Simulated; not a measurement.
Level of theory: DFT PBE, scalar-relativistic, plane waves, PAW. Cutoff 420 eV, Γ-centred meshes of about 0.25 Å⁻¹ or finer for metals and 0.3 Å⁻¹ for insulators (2π included), Gaussian smearing. No spin polarisation.

Relaxed structures of Li₃Hf₃Pb, with energies over the first row. Coordination counts all near atoms (those within 1.25 times the shortest distance at each site; a plus sign parts nearer from farther groups; a slash parts the counts of unlike sites).

```tsv
#	form	sites	V (Å³/atom)	coordination	ΔE (meV/atom)
1	P6mm	Li 3c; Hf 2b, 1a; Pb 1a	19.5	Li 4+4, Hf 14/15, Pb 14	0
2	P-1	Li 1g, 1h, 1b; Hf 2i, 1e; Pb 1f	19.9	Li 8/6+4, Hf 10/12, Pb 6+4	53
```

A further structure, relaxed alike:

```cif
data_structure
_symmetry_space_group_name_H-M 'P 1'
_symmetry_Int_Tables_number 1
_cell_length_a 5.5238
_cell_length_b 5.5898
_cell_length_c 5.8068
_cell_angle_alpha 62.297
_cell_angle_beta 62.700
_cell_angle_gamma 68.552
_cell_volume 138.39
loop_
_atom_site_label
_atom_site_type_symbol
_atom_site_fract_x
_atom_site_fract_y
_atom_site_fract_z
_atom_site_occupancy
Li1 Li 0.18173 0.22301 0.62735 1
Li2 Li 0.56302 0.96604 0.39861 1
Li3 Li 0.95090 0.84537 0.05333 1
Hf1 Hf 0.64584 0.33189 0.64384 1
Hf2 Hf 0.51516 0.61838 0.07140 1
Hf3 Hf 0.11230 0.27743 0.11031 1
Pb1 Pb 0.04545 0.75229 0.58076 1
```

Question: Place it among the others.

Answer: It is the highest, 127 meV/atom above row 1, with space group P1 (No. 1) and 19.8 Å³/atom. Counting all near atoms, this cell has Li 2/2+2/1+4, Hf 11/12/14, Pb 11 and row 1 has Li 4+4, Hf 14/15, Pb 14. Around Li on its first site lie 1 Li at 2.29 Å, 1 Li at 2.53 Å, 1 Pb at 2.68 Å, 3 Hf at 2.76–2.89 Å and 2 Hf at 3.06–3.10 Å; around Li on its second site lie 2 Li at 2.29–2.31 Å, 2 Pb at 2.95–3.04 Å and 7 Hf at 3.09–3.42 Å; Hf on its first site is surrounded by 2 Li at 2.76–2.89 Å, 2 Hf at 2.95–3.05 Å, 3 Li at 3.09–3.23 Å, 2 Hf at 3.23–3.25 Å, 2 Pb at 3.26–3.36 Å, 1 Li at 3.45 Å, 1 Pb at 3.57 Å and 1 Hf at 3.72 Å; Pb is surrounded by 6 Li at 2.68–3.14 Å and 6 Hf at 2.94–3.36 Å; 3 more sites not described.

Even the lowest cell shown lies +0.11 eV/atom against the elements' standard structures at this level. These runs have no spin–orbit coupling, which can matter for Hf and Pb. With atoms moved at random, row 2 (by 21 meV/atom) fell into a lower structure and row 1 came back. The further cell had no clear such test and can be a saddle point. Some types were kept out of the candidates beforehand, so the set may lack a known form.

Wall-clock times, where recorded: PBE phonon run, 5.3 min on 3 threads; PBE cell relaxation (3 runs, 7 atoms), 52 s to 6.1 min each on one thread. They ran on Intel Xeon 6975P-C (Granite Rapids). Launch command of the longest: `dft run input.yaml --threads 1 --pin off --max-ram 2560MiB --backend cpu --events-out ev --progress --plain --runs-dir out`. The times give a sense of scale, and aren't a controlled comparison. The hosts were shared with other jobs. The program was a development build.
